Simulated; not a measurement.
**Guessed and relaxed cells of In2S**

Recipe of this trial structure of In2S: random cell by space group and Wyckoff sites (Cm, No. 8). The dimensions are guesses.

start.cif

```cif
data_structure
_symmetry_space_group_name_H-M 'P 1'
_symmetry_Int_Tables_number 1
_cell_length_a 3.6454
_cell_length_b 3.6454
_cell_length_c 6.5633
_cell_angle_alpha 102.524
_cell_angle_beta 102.524
_cell_angle_gamma 90.089
_cell_volume 83.01
loop_
_atom_site_label
_atom_site_type_symbol
_atom_site_fract_x
_atom_site_fract_y
_atom_site_fract_z
_atom_site_occupancy
In1 In 0.19971 0.19971 0.33021 1
In2 In 0.43537 0.43537 0.73628 1
S1 S 0.06405 0.06405 0.68736 1
```

The calculation used DFT PBE, scalar-relativistic, plane waves, PAW. Cutoff 420 eV, Gaussian smearing, Γ-centred meshes. Cell and atoms relax first on a coarse mesh, the cell is then made exact in the group found at 0.06 to 0.08 Å, and last on a converged mesh; the steps can't lower the symmetry of their start. No spin polarisation.

end.cif

```cif
data_structure
_symmetry_space_group_name_H-M 'P 1'
_symmetry_Int_Tables_number 1
_cell_length_a 6.7205
_cell_length_b 6.7205
_cell_length_c 6.7205
_cell_angle_alpha 33.792
_cell_angle_beta 33.792
_cell_angle_gamma 33.792
_cell_volume 83.67
loop_
_atom_site_label
_atom_site_type_symbol
_atom_site_fract_x
_atom_site_fract_y
_atom_site_fract_z
_atom_site_occupancy
In1 In 0.80221 0.80221 0.80221 1
In2 In 0.99024 0.99024 0.99024 1
S1 S 0.56632 0.56632 0.56632 1
```

The symmetry goes from Cm (No. 8) to R3m (No. 160). The end has the anti-3R molybdenite type. The volume per atom grows by 0.8 %, from 27.7 to 27.9 Å³. The shortest distance goes from 1.84 Å (In–S) to 2.84 Å (In–S). The end is written in a standard setting, so origin, axes and order of atoms can differ from the start's.

```
Volume per atom                            : 27.89 Å³
Density                                    : 5.19 g/cm³
Energy over the elements                   : −0.27 eV/atom
Gap on the 10×10×6 mesh of the 3-atom cell : 0 eV (a metal)
```

Formation energies are uncorrected and refer to the elements' standard structures at the same level.

The last run used Gaussian smearing of 0.10 eV. The end has Cm (No. 8) at a tolerance of 0.01 Å; the cell shown is made exact in the group found at 0.05 Å. The reference form of S is held partly by dispersion forces, which this level lacks. A structure relaxed within its symmetry needn't be a true minimum. Another cell of the same search, in P-3m1, lies 27 meV/atom lower, so this cell isn't the stable form at this level.

Time and hardware: 3 of the runs behind this (PBE cell relaxation; inputs of 3 atoms) took 51 s to 4.1 min of wall time each, on one thread of Intel Xeon Platinum 8259CL (Skylake/Cascade Lake). Launch command: `dft run input.yaml --threads 1 --pin off --max-ram 2560MiB --backend cpu --events-out ev --progress --plain --runs-dir out`. The hosts were shared with other jobs. The program was a development build.
